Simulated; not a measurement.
PtSeTe (Janus 1T monolayer), relaxed with r2SCAN: 5 runs in a plane-wave code, each a calculation of independent-particle optics. In-plane lattice: a = 3.850 Å, b = 3.850 Å, γ = 120.0°; thickness between the outer nuclei 2.71 Å. Around Pt lie 3 Se at 2.58 Å and 3 Te at 2.63 Å; around Se lie 3 Pt at 2.58 Å; around Te lie 3 Pt at 2.63 Å. Simulation only: spin-unpolarised, and no claim that this is the phase found in nature.

```
Pt Se Te
1.0
     3.85020    0.00000    0.00000
    -1.92510    3.33437    0.00000
     0.00000    0.00000   30.29433
Pt Se Te
1 1 1
Direct
  0.00000 0.00000 0.29829
  0.33333 0.66667 0.34127
  0.66667 0.33333 0.25170
```
Periodic in the plane only; c spans the vacuum.

On meshes this coarse, single peaks can be features of the mesh. No local fields, no excitons; the zone sum runs over the cells of the mesh, and ε∞ includes the bands left out of the spectrum. Up to four peaks are listed, those above 15 % of the tallest and inside the complete range; the four can differ from row to row. Rows marked drawn have settings drawn at random (some not listed).

| functional | k mesh | broadening (eV) | scissors (eV) | range (eV) | settings | direct gap on the mesh before scissors (eV) | ε∞ xx | ε∞ yy | ε∞ zz | complete up to (eV) | tallest peaks of mean ε₂ (eV) |
| --- | --- | --- | --- | --- | --- | --- | --- | --- | --- | --- | --- |
| PBE | 6×6×1 | 0.1 | 0.00 | 0–12 | chosen | 1.50 | 5.30 | 5.30 | 2.74 | 12.0 | 1.55 2.60 3.60 5.65 |
| r2SCAN | 6×6×1 | 0.1 | 0.00 | 0–12 | chosen | 1.71 | 4.65 | 4.65 | 2.58 | 12.0 | 1.70 2.80 3.85 6.05 |
| PBE | 6×6×1 | 0.1 | 0.52 (to HSE06) | 0–12 | chosen | 1.50 | 4.48 | 4.48 | 2.53 | 12.0 | 2.05 3.10 4.15 6.15 |
| LDA | 6×6×1 | 0.15 | 0.30 | 2–10 | drawn | 1.44 | 5.07 | 5.07 | 2.65 | 10.0 | 2.80 5.80 |
| PBEsol | 6×6×1 | 0.25 | 1.00 | 0–15 | drawn | 1.47 | 4.13 | 4.13 | 2.40 | 15.0 | 2.65 6.55 |

A sheet's ε refers to the whole height of the cell: ε − 1 falls as one over that height, zz lacks the depolarisation, and means are over the plane.

The fundamental gap is indirect (1.02 eV with PBE on 6×6×1); the table holds the direct one.

No spin-orbit coupling is included; it can move band edges with weight on the heavy atoms by tenths of an eV.

Timing: 5 timed runs behind this (inputs of 3 atoms) took 37 to 73 s of wall time each (median 39 s), on 2 threads of AMD EPYC 7R13 (Zen 3). Launch command: `dft run input.yaml --threads 2 --pin off --max-ram 20275MiB --backend cpu --events-out ev --progress --plain --runs-dir out`. The hosts were shared, and the program was a development build.
